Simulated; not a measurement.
**Group exchange: C3H6O + H2SO4 → C2H4O2 + CH4O3S**

Species: C3H6O `CC(C)=O`, singlet; H2SO4 (sulfuric acid) `O=S(=O)(O)O`, singlet; C2H4O2 (acetic acid) `CC(=O)O`, singlet; CH4O3S (methanesulfonic acid) `CS(=O)(=O)O`, singlet. The partners trade CH3 for OH: C–CH3 and S–OH bonds give way to C–OH and S–CH3.

Shapes, held fixed at every level: PBE0-D4/def2-TZVP. Flexible molecules stand in one conformer, not always the lowest. Programs: an electronic-structure code. The zero-point and thermal change to 298 K, harmonic and unscaled (PBE0-D4/def2-TZVP), is +2.9 kJ/mol.

```csv
level,kind,ΔH(298 K) (kJ/mol),less CCSD(T)/CBS estimate,core time (sum over the molecules)
HF/def2-TZVPP,Hartree–Fock,-51.6,+1.4,–
r2SCAN-D4/def2-TZVPP,meta-GGA,-58.6,-5.6,37 s
B3LYP-D4/def2-TZVPP,global hybrid,-58.2,-5.2,37 s
BHLYP-D4/def2-TZVPP,global hybrid,-55.0,-2.0,26 s
r2SCAN0-D4/def2-TZVPP,global hybrid,-56.0,-3.0,40 s
MP2/def2-TZVPP,perturbation theory,-54.1,-1.1,–
CCSD(T)/CBS estimate,coupled cluster or CI,-53.0,0.0,10 min
```

The highest level, CCSD(T)/CBS estimate, gives ΔH(298 K) = -53.0 kJ/mol; the levels span -58.6 to -51.6. The column of differences is taken from that level and isn't an error. No measured value is set beside it here. The CBS estimate extrapolates MP2 from def2-TZVPP and def2-QZVPP and adds CCSD(T) − MP2 in the triple-zeta set, cores frozen. Core time is wall time times threads, on shared x86 and Arm servers, and rough.

Run times: 24 of the runs behind this (inputs of 7 to 10 atoms) took 1.1 s to 2.3 min of wall time each (median 3.2 s), on 2 to 4 threads of Arm Neoverse V1 (where recorded). For example: BHLYP-D4/def2-TZVPP single point (4 runs), 1.1 to 3.3 s each; PBE0-D4/def2-TZVP vibrational analysis (4 runs), 43 s to 2.3 min each. The times give a sense of scale, and aren't a controlled comparison. Some hosts were shared with other jobs. The program was a development build.
